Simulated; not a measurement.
Single point with PBE, with U_eff = 1.4 eV on Ir d (all-electron-ortho-atomic projectors), collinear spin. Cutoff 420 eV, PAW datasets, 5×5×8 Γ-centred k mesh, fermi-dirac filling (width 0.1 eV).

Computed maps in the lattice plane spanned by a (left to right, 4.68 Å, 14 points from zero) and b (bottom to top, 4.68 Å, 14 points from zero), 90° apart, at height 0.000 along c. The fields are smooth PAW ones with compensation charges, not the true ones near nuclei.

Valence density. Digits on a logarithmic scale: 0 up to 0.03 e/Å³, each further digit a factor of 1.6, 9 from 1.3 e/Å³ up:
```
99974211346799
99864223678889
77643235899987
54432236999986
32222346999974
11233445799863
01356655566531
13689975443321
34799996432222
56899996322344
77899985323467
99888763224689
99976431124799
99975310135799
```

ELF. Ten even steps from '0' (0.01) to '9' (0.83):
```
78852000233247
88631003799514
45310006999952
22100016963993
00000004876993
00001001589972
00366410146630
02799851001000
03996784000000
23993696100012
42599996000135
84159973001368
77423320002588
37842000002487
```

Q: The cell is IrO$_{2}$. Which atoms lie within 0.2 Å of this plane, and where (fractions of a and b)?

A: Ir at (0.00, 0.00), O at (0.30, 0.30), O at (0.70, 0.70). The whole cell:
```
CELL_PARAMETERS angstrom
4.68007 0.00000 0.00000
0.00000 4.68007 0.00000
0.00000 0.00000 3.07645
ATOMIC_POSITIONS crystal
Ir 0.00000 0.00000 0.00000
Ir 0.50000 0.50000 0.50000
O 0.30400 0.30400 0.00000
O 0.69600 0.69600 0.00000
O 0.80400 0.19600 0.50000
O 0.19600 0.80400 0.50000
```

The state carries no moments; the state need not be the lowest.

Origin: a known structure type with other elements, at an estimated volume, so it need not be a known compound.

Timing: the run behind this (6 atoms in its input) took 52 s of wall time on one thread (processor not recorded). The program was a development build.
